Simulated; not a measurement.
ZnSnN2 as one 8-atom ordering (Pmn2_1) on the zincblende lattice, relaxed with r2SCAN. Space group Pmn2_1 (No. 31), orthorhombic; conventional cell a = 3.395 Å, b = 6.785 Å, c = 4.720 Å, 13.59 Å³ an atom. Around Zn lie 4 N at 2.01–2.20 Å; around N lie 1 Sn at 2.01 Å and 3 Zn at 2.01–2.02 Å; around Sn lie 4 N at 2.01–2.12 Å; around N lie 3 Sn at 2.10–2.12 Å and 1 Zn at 2.20 Å.

3 runs of the program on this cell differ in the functional (and in the settings that go with it). Levels are in eV from each run's valence top; v1 is the last filled band, c1 the first empty one.

Run A, mean stress +4.7 GPa (compression positive):

| point | v5 | v3 | v1 | c1 | c2 | c3 |
| --- | --- | --- | --- | --- | --- | --- |
| Γ | -2.59 | -0.77 | -0.54 | -0.05 | 1.73 | 3.38 |
| X | -3.10 | -2.71 | -1.44 | 1.94 | 1.94 | 3.46 |
| S | -3.15 | -2.82 | -2.07 | 2.70 | 2.70 | 3.55 |
| Y | -2.83 | -1.27 | 0.00 | 0.99 | 1.98 | 2.66 |
| Z | -2.28 | -1.21 | -0.83 | 1.68 | 1.68 | 3.26 |
| U | -3.87 | -1.60 | -1.29 | 2.29 | 2.29 | 4.43 |

Run B, mean stress -0.6 GPa (compression positive):

| point | v5 | v3 | v1 | c1 | c2 | c3 |
| --- | --- | --- | --- | --- | --- | --- |
| Γ | -2.67 | -0.69 | -0.05 | 0.29 | 2.75 | 4.81 |
| X | -3.25 | -2.89 | -1.53 | 2.96 | 2.96 | 4.90 |
| S | -3.35 | -3.04 | -2.18 | 3.81 | 3.81 | 4.91 |
| Y | -2.93 | -1.31 | 0.00 | 2.04 | 3.17 | 3.79 |
| Z | -2.40 | -1.30 | -0.89 | 2.87 | 2.87 | 4.54 |
| U | -4.16 | -1.68 | -1.34 | 3.59 | 3.59 | 5.67 |

Run C, mean stress 0.0 GPa (compression positive):

| point | v5 | v3 | v1 | c1 | c2 | c3 |
| --- | --- | --- | --- | --- | --- | --- |
| Γ | -2.70 | -0.71 | -0.48 | -0.05 | 2.04 | 3.80 |
| X | -3.18 | -2.79 | -1.50 | 2.26 | 2.26 | 3.88 |
| S | -3.23 | -2.92 | -2.12 | 3.05 | 3.05 | 3.95 |
| Y | -2.94 | -1.31 | 0.00 | 1.25 | 2.30 | 3.02 |
| Z | -2.36 | -1.26 | -0.86 | 2.00 | 2.00 | 3.67 |
| U | -3.98 | -1.66 | -1.33 | 2.68 | 2.68 | 4.83 |

Question: Match the runs to PBE, r2SCAN, HSE06.

Answer: A is PBE, B is HSE06, C is r2SCAN. In order of the gap: r2SCAN none (overlap 0.07), PBE none (overlap 0.06), HSE06 0.29 eV. The stress vanishes for r2SCAN, which relaxed the cell.

The cell comes from a prototype generator: it can be a known phase or a hypothetical one. Spin polarisation is off.

Spin-orbit coupling is left out, which matters wherever the heavy atoms make up the band edges.

The stress of a hybrid is loosely converged in these runs.

Where bands overlap, v1 and c1 are numbered by the electron count and aren't everywhere filled or empty.

Gaps or overlaps of about a tenth of an eV are at the limit of these meshes: between the points read a gap can be smaller or closed.

The meshes of the hybrids are coarse, so their gaps aren't converged to the digits shown.

Wall time of the runs with 8 atoms in the input: PBE band structure, 18 s on 2 threads; r2SCAN single point, 26 s on 2 threads; HSE06 single point, 58 s on one NVIDIA H100 GPU, with 2 threads; r2SCAN relaxation, 77 s on 2 threads; PBE relaxation, 1.9 min on 2 threads. They ran on 2 threads of AMD EPYC 7R13 (Zen 3), plus one NVIDIA H100 GPU for one of the runs. Launch command of the longest: `dft run input.yaml --threads 2 --pin off --max-ram 20275MiB --backend cpu --events-out ev --progress --plain --runs-dir out`. The times give a sense of scale, and aren't a controlled comparison. The hosts were shared with other jobs. The program was a development build.
